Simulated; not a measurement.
A MoTe2 bilayer, stacking AB at its r2SCAN+rVV10 geometry, run in a plane-wave code at 2 levels of theory. Spin-unpolarised throughout. Whether this structure exists isn't addressed.

The LDA input:
```yaml
crystal:
  lattice:
    - [3.5422004943, 0.0, 0.0]
    - [-1.7711002472, 3.0676356134, 0.0]
    - [0.0, 0.0, 45.5343651168]
  atoms:
    - { symbol: Mo, position: [0.3333333333, 0.6666666667, 0.2291687158] }
    - { symbol: Te, position: [0.6666666667, 0.3333333333, 0.26855716] }
    - { symbol: Te, position: [0.6666666667, 0.3333333333, 0.1897783289] }
    - { symbol: Mo, position: [0.6666666667, 0.3333333333, 0.3857739476] }
    - { symbol: Te, position: [0.0, 0.0, 0.4251340038] }
    - { symbol: Te, position: [0.0, 0.0, 0.3463483843] }
  periodic: [true, true, false]
kpoints:
  mp_grid: { grid: [12, 12, 1] }
  band_path:
    path: [[0.0, 0.0, 0.0], [0.5, 0.0, 0.0], [0.3333333333, 0.3333333333, 0.0]]
    npoints: 1
hamiltonian:
  xc: lda
scf:
  occupations: { method: fixed }
  n_extra_bands: 5
output:
  forces: true
  stress: true
  eigenvalues: true
```

Main results, then, where recorded, the levels near the gap in eV from the Fermi energy (columns number the bands from 0), one row a point of the path (Γ, M, K):
```
Crystal: 6 atoms, lattice volume = 494.785 Å³
Symmetry: 6 space group operations
Space group: P3m1 (ITA 156)
```
```
Basis set: ecut = 420 eV, 9615 PW (Γ)
Bands: 51, of which v1, the nominal top of the filled ones, is band 46 counted from 1 (45 counted from 0)
k-points: 19 of 144 (time reversal used)
Free energy (F): -36995.991707 eV
Fermi energy:    -5.103684 eV
--- Forces (eV/Å), atoms counted from 1 ---
  atom   1  Mo      0.00000      0.00000    -0.00457
  atom   2  Te      0.00000      0.00000    -0.29107
  atom   3  Te      0.00000      0.00000      0.37721
  atom   4  Mo      0.00000      0.00000      0.00814
  atom   5  Te      0.00000      0.00000    -0.37872
  atom   6  Te      0.00000      0.00000      0.28932
--- 2D stress c σ (N/m, compression-positive) ---
       -5.809874       0.000000       0.000000
        0.000000      -5.809874       0.000000
        0.000000       0.000000       0.000000
  P = ½ c Tr σ = -5.8099 N/m
```
```tsv
band_42	band_43	band_44	band_45	band_46	band_47	band_48
-0.920	-0.920	-0.619	0.000	2.969	2.969	3.057
-0.828	-0.730	-0.435	-0.318	1.327	1.379	1.630
-1.807	-1.724	-0.095	-0.037	0.991	1.036	1.797
```

The LDA gap is indirect, 0.99 eV (Γ to K), below the direct gap of 1.03 eV at K.

HSE06. Against the first input these blocks differ (the band path and keys that only write files left aside):
```yaml
kpoints:
  mp_grid: { grid: [6, 6, 1] }
hamiltonian:
  xc: hse06
```

```
Basis set: ecut = 420 eV, 9615 PW (Γ)
Bands: 51, of which v1, the nominal top of the filled ones, is band 46 counted from 1 (45 counted from 0)
k-points: 7 of 36 (time reversal used)
Exchange kernel: α = 0.2500, screened, ω = 0.2079 Å⁻¹, Wigner–Seitz truncation, v(0) = 1046.1675 eV·Å³, q-mesh 6×6×1
hybrid outer 1: dexx = +2.294e-2 eV, tail = 2.29e-4 eV
hybrid outer 2: dexx = +2.286e-6 eV, tail = 3.42e-8 eV, Δε = 1.86e-3 eV, ΔF = 4.60e-3 eV/Å
Free energy (F): -37855.117621 eV
Fermi energy:    -5.190544 eV
--- Forces (eV/Å), atoms counted from 1 ---
  atom   1  Mo      0.00000      0.00000    -0.01241
  atom   2  Te      0.00000      0.00000    -0.31425
  atom   3  Te      0.00000      0.00000      0.24868
  atom   4  Mo      0.00000      0.00000      0.00925
  atom   5  Te      0.00000      0.00000    -0.24765
  atom   6  Te      0.00000      0.00000      0.31626
--- 2D stress c σ (N/m, compression-positive) ---
       -2.630969       0.000000       0.000000
        0.000000      -2.630969       0.000000
        0.000000       0.000000       0.000000
  P = ½ c Tr σ = -2.6310 N/m
```
```tsv
band_42	band_43	band_44	band_45	band_46	band_47	band_48
-1.053	-1.053	-0.701	-0.027	3.588	3.588	3.688
-0.978	-0.873	-0.543	-0.420	1.825	1.883	2.210
-2.119	-2.031	-0.064	0.000	1.447	1.492	2.334
```

With HSE06 the gap is 1.45 eV and direct, at K. The mean in-plane stress at these positions is -2.6 N/m, compression counted positive. (The program warns that its thresholds are loose for a hybrid's stress.)

Small level splittings and stresses of the hybrids carry the error of their coarser meshes.

Totals of different functionals can't be compared.

No spin-orbit coupling is included; it can move band edges with weight on the heavy atoms by tenths of an eV.

Time and hardware: 5 timed runs behind this (inputs of 6 atoms) took 19 s to 8.1 min of wall time each (median 49 s), on 4 threads of Arm Neoverse V2. Among them: LDA single point, 19 s; r2SCAN+rVV10 relaxation, 4.8 min; HSE06 single point, 8.1 min. Launch command: `dft run input.yaml --threads 4 --pin off --max-ram 5529MiB --backend cpu --events-out ev --progress --plain --runs-dir out`. Each time covers all that its run computed. The hosts were shared, so the times are rough. The program was a development build.
